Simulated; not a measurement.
LiH (NiAs type) at its r2SCAN geometry, run at 4 levels of theory. Values at 0 K without nuclear motion; spin polarisation is off, and the phase may be a hypothetical one.

The LDA input:
```yaml
crystal:
  lattice:
    - [2.7815484418, 0.0, 0.0]
    - [-1.3907742209, 2.4088916124, 0.0]
    - [0.0, 0.0, 4.8729606993]
  atoms:
    - { symbol: Li, position: [0.0, 0.0, 0.0] }
    - { symbol: Li, position: [0.0, 0.0, 0.5] }
    - { symbol: H, position: [0.3333333333, 0.6666666667, 0.25] }
    - { symbol: H, position: [0.6666666667, 0.3333333333, 0.75] }
kpoints:
  mp_grid: { grid: [12, 12, 6] }
  band_path:
    path:
      - [0.0, 0.0, 0.0]
      - [0.5, 0.0, 0.0]
      - [0.3333333333, 0.3333333333, 0.0]
      - [0.0, 0.0, 0.5]
      - [0.5, 0.0, 0.5]
      - [0.3333333333, 0.3333333333, 0.5]
      - [0.0, 0.5, 0.0]
      - [0.0, -0.5, 0.416667]
      - [0.5, 0.0, 0.25]
    npoints: 1
hamiltonian:
  xc: lda
scf:
  occupations: { method: fixed }
  n_extra_bands: 5
output:
  forces: true
  stress: true
  eigenvalues: true
```

Main results, then, where recorded, the levels near the gap in eV from the Fermi energy (columns number the bands from 0), one row a point of the path (Γ, M, K, A, L, H, M, L–M (0.17), L–M (0.50)):
```
Crystal: 4 atoms, lattice volume = 32.651 Å³
Symmetry: 24 space group operations
Space group: P63/mmc (ITA 194)
```
```
Basis set: ecut = 420 eV, 653 PW (Γ)
Bands: 9, of which v1, the nominal top of the filled ones, is band 4 counted from 1 (3 counted from 0)
k-points: 76 of 864
Free energy (F): -436.190824 eV
Fermi energy:    0.537598 eV
--- Stress (GPa, compression-positive) ---
       -2.644950       0.000000       0.000000
        0.000000      -2.644950       0.000000
        0.000000       0.000000      -2.172479
  P = ⅓ Tr σ = -2.4875 GPa (-24.875 kbar)
```
```tsv
band_0	band_1	band_2	band_3	band_4	band_5	band_6
-43.500	-43.424	-5.371	-3.106	4.294	14.349	15.824
-43.456	-43.387	-2.540	0.000	4.620	5.638	5.678
-43.450	-43.383	-0.947	-0.947	6.574	6.898	6.898
-43.462	-43.462	-4.469	-4.469	8.247	8.247	15.546
-43.422	-43.422	-1.425	-1.425	4.054	4.054	11.155
-43.417	-43.417	-0.675	-0.675	4.247	4.247	7.074
-43.456	-43.387	-2.540	0.000	4.620	5.638	5.678
-43.430	-43.413	-1.741	-1.086	4.012	4.153	10.317
-43.446	-43.397	-2.242	-0.444	4.224	4.409	8.310
```

The LDA gap is indirect, 4.01 eV (M to L–M (0.17 of the way from L)), below the direct gap of 4.62 eV at M.

Q: In the first input these blocks are replaced (the band path and keys that only write files left aside):
```yaml
kpoints:
  mp_grid: { grid: [9, 9, 4] }
hamiltonian:
  xc: r2scanh
```
What comes out?

A:
```
Basis set: ecut = 500 eV, 845 PW (Γ)
Bands: 9, of which v1, the nominal top of the filled ones, is band 4 counted from 1 (3 counted from 0)
k-points: 36 of 324
hybrid outer 1: dexx = +5.409e-5 eV, tail = 7.88e-8 eV
hybrid outer 2: dexx = +3.599e-10 eV, tail = 1.21e-10 eV, Δε = 1.12e-4 eV
Free energy (F): -443.817258 eV
Fermi energy:    -0.132391 eV
--- Stress (GPa, compression-positive) ---
       -0.143303       0.000000       0.000000
        0.000000      -0.143303       0.000000
        0.000000       0.000000      -0.188960
  P = ⅓ Tr σ = -0.1585 GPa (-1.585 kbar)
```
```tsv
band_0	band_1	band_2	band_3	band_4	band_5	band_6
-46.732	-46.665	-5.575	-3.077	5.832	16.561	17.990
-46.693	-46.634	-2.455	0.036	6.337	7.174	7.525
-46.688	-46.631	-0.833	-0.833	8.492	8.492	8.570
-46.699	-46.699	-4.572	-4.572	10.040	10.040	17.813
-46.664	-46.664	-1.334	-1.334	5.635	5.635	13.144
-46.659	-46.659	-0.605	-0.605	5.907	5.907	8.945
-46.693	-46.634	-2.455	0.036	6.337	7.174	7.525
-46.671	-46.656	-1.648	-1.003	5.590	5.749	12.237
-46.685	-46.643	-2.151	-0.387	5.830	6.063	10.121
```
The r2SCANh gap is indirect, 5.55 eV (M to L–M (0.17 of the way from L)), below the direct gap of 6.22 eV at L–M (0.50 of the way from L). The mean stress, -0.2 GPa, is small, and the program warns that its thresholds are loose for a hybrid's stress.

HSE06. Against the first input these blocks differ (the band path and keys that only write files left aside):
```yaml
kpoints:
  mp_grid: { grid: [9, 9, 4] }
hamiltonian:
  xc: hse06
```

```
Basis set: ecut = 420 eV, 653 PW (Γ)
Bands: 9, of which v1, the nominal top of the filled ones, is band 4 counted from 1 (3 counted from 0)
k-points: 36 of 324
Exchange kernel: α = 0.2500, screened, ω = 0.2079 Å⁻¹, Wigner–Seitz truncation, v(0) = 1046.1505 eV·Å³, q-mesh 9×9×4
hybrid outer 1: dexx = +1.256e-3 eV, tail = 2.69e-6 eV
hybrid outer 2: dexx = +1.457e-8 eV, tail = 8.53e-9 eV, Δε = 1.04e-3 eV
Free energy (F): -442.865365 eV
Fermi energy:    -0.166478 eV
--- Stress (GPa, compression-positive) ---
       -0.527034       0.000000       0.000000
        0.000000      -0.527034       0.000000
        0.000000       0.000000      -0.375603
  P = ⅓ Tr σ = -0.4766 GPa (-4.766 kbar)
```
```tsv
band_0	band_1	band_2	band_3	band_4	band_5	band_6
-47.315	-47.243	-5.845	-3.234	5.636	16.172	17.619
-47.272	-47.211	-2.598	0.039	6.113	6.984	7.273
-47.267	-47.207	-0.887	-0.887	8.296	8.303	8.303
-47.279	-47.279	-4.796	-4.796	9.830	9.830	17.399
-47.242	-47.242	-1.417	-1.417	5.423	5.423	12.907
-47.237	-47.237	-0.647	-0.647	5.675	5.675	8.696
-47.272	-47.211	-2.598	0.039	6.113	6.984	7.273
-47.249	-47.234	-1.747	-1.066	5.377	5.538	12.011
-47.263	-47.220	-2.277	-0.412	5.612	5.847	9.902
```

With HSE06 the valence top lies at M and the conduction bottom at L–M (0.17 of the way from L), 5.34 eV higher; the smallest vertical gap, at L–M (0.50 of the way from L), is 6.02 eV. The mean pressure at these positions is -0.5 GPa, compression counted positive. The stress of a hybrid is loosely converged here.

Q: Another run on the same cell gave
```
Basis set: ecut = 420 eV, 653 PW (Γ)
Bands: 9, of which v1, the nominal top of the filled ones, is band 4 counted from 1 (3 counted from 0)
k-points: 36 of 324
hybrid outer 1: dexx = +1.987e-3 eV, tail = 6.07e-6 eV
hybrid outer 2: dexx = +3.292e-8 eV, tail = 1.84e-8 eV, Δε = 1.63e-3 eV
Free energy (F): -442.951021 eV
Fermi energy:    -0.536440 eV
--- Stress (GPa, compression-positive) ---
       -0.443414       0.000000       0.000000
        0.000000      -0.443414       0.000000
        0.000000       0.000000      -0.294761
  P = ⅓ Tr σ = -0.3939 GPa (-3.939 kbar)
```
```tsv
band_0	band_1	band_2	band_3	band_4	band_5	band_6
-47.373	-47.301	-5.914	-3.277	6.370	16.927	18.372
-47.330	-47.269	-2.640	0.041	6.843	7.719	8.011
-47.325	-47.265	-0.908	-0.908	9.041	9.041	9.049
-47.337	-47.337	-4.858	-4.858	10.585	10.585	18.154
-47.299	-47.299	-1.440	-1.440	6.148	6.148	13.670
-47.295	-47.295	-0.657	-0.657	6.394	6.394	9.447
-47.330	-47.269	-2.640	0.041	6.843	7.719	8.011
-47.307	-47.291	-1.776	-1.084	6.102	6.263	12.771
-47.321	-47.278	-2.315	-0.418	6.337	6.575	10.654
```
Which level of theory and mesh gave it?

A: It is PBE0, judged by the exchange loop and the size of the gap (a near hybrid could fit too), on 9×9×4; the blocks that differ from the first input, but for the band path:
```yaml
kpoints:
  mp_grid: { grid: [9, 9, 4] }
hamiltonian:
  xc: pbe0
```
With PBE0 the valence top lies at M and the conduction bottom at L–M (0.17 of the way from L), 6.06 eV higher; the smallest vertical gap, at L–M (0.50 of the way from L), is 6.76 eV. The mean stress, -0.4 GPa, is small, and the program warns that its thresholds are loose for a hybrid's stress.

The hybrids run on coarser meshes, which limits their stresses and small splittings of levels.

Totals of different functionals can't be compared.

The meshes of the hybrids are coarse, so their gaps aren't converged to the digits shown.

Wall time of the runs with 4 atoms in the input: LDA single point, 3 s; PBE band structure, 5.7 s; r2SCAN relaxation, 16 s; PBE relaxation, 29 s; r2SCANh single point, 3 min; PBE0 single point, 3.1 min; HSE06 single point, 3.9 min. They ran on 2 threads of Intel Xeon at 2.5 GHz (Skylake/Cascade Lake). Launch command: `dft run input.yaml --threads 2 --pin off --max-ram 2211MiB --backend cpu --events-out ev --progress --plain --runs-dir out`. This isn't a like-for-like benchmark. The hosts were shared, so the times are rough. The program was a development build.
